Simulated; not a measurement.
Mg vacancy in GdMg, calculated

Computed with a plane-wave PAW code (scalar-relativistic, PAW set soft_2): PBE, collinear spin, 420 eV cutoff, k-mesh 4×4×4.

The relaxed host crystal (no gap at this level of theory):

```xyz
2
Lattice="3.8350 0.0000 0.0000 0.0000 3.8350 0.0000 0.0000 0.0000 3.8350" Properties=species:S:1:pos:R:3 pbc="T T T"
Gd    0.0000    0.0000    0.0000
Mg    1.9175    1.9175    1.9175
```

Supercell of 16 atoms, rows of the matrix [[-2,0,0],[-1,2,0],[-1,0,-2]] times the cell vectors; Mg vacancy at (0.500, 0.500, 0.500) in fractions of the cell above. Atoms are relaxed at the host's cell. The cell loses 1 of its 8 Mg, so this is a heavily defective crystal.

Nearest atoms to the empty Mg site: in the perfect crystal Gd 3.32 Å, Gd 3.32 Å, Gd 3.32 Å, Gd 3.32 Å, Gd 3.32 Å, Gd 3.32 Å, Gd 3.32 Å, Gd 3.32 Å; relaxed Gd 3.25 Å, Gd 3.25 Å, Gd 3.25 Å, Gd 3.25 Å, Gd 3.25 Å, Gd 3.25 Å, Gd 3.25 Å, Gd 3.25 Å.

```tsv
charge	moment of the cell (μB)	gap of the cell on the mesh (eV)
0	60.62	0.00
```

At charge 0 the unpaired electrons sit on atoms with moments (μB): 8 Gd of 7.20.

Formation energy of the neutral defect: 1.37 eV, taking atoms from and to the elements' standard states (no corrections for gases), so it belongs to those chemical potentials alone.

Relaxed cell at charge 0:

```
GdMg V_Mg charge 0
1.0
    -7.6700    0.0000    0.0000
    -3.8350    7.6700    0.0000
    -3.8350    0.0000   -7.6700
Gd Mg
8 7
Direct
  0.7421 0.4962 0.0038
  0.5041 0.0038 0.0038
  0.7421 0.0038 0.4962
  0.2579 0.4962 0.0038
  0.4959 0.4962 0.4962
  0.9884 0.0038 0.0038
  0.2579 0.0038 0.4962
  0.0116 0.4962 0.4962
  0.2432 0.7635 0.2500
  0.5000 0.7500 0.7500
  0.0000 0.2500 0.2500
  0.2432 0.2500 0.7635
  0.7568 0.7365 0.2500
  0.0000 0.7500 0.7500
  0.7568 0.2500 0.7365
```

Caveats: Gd without a U keeps its half-filled shell, but its 4f levels lie too near the Fermi level; open f or d shells may hold a state above the lowest; small supercell, so energies and levels can be off by tenths of an eV; the atoms kept the symmetry of the start, so a distorted state could lie lower.

Wall-clock times, where recorded: PBE cell relaxation (2 atoms), 2.6 s; PBE single point (16 atoms), 29 s; PBE relaxation (15 atoms), 59 s. They ran on 8 threads of Arm Neoverse V2. Launch command: `dft run input.yaml --threads 8 --pin off --max-ram 14336MiB --backend cpu --events-out ev --progress --plain --runs-dir out`. Each time covers all that its run computed. The machines were shared with other jobs. The program was a development build.
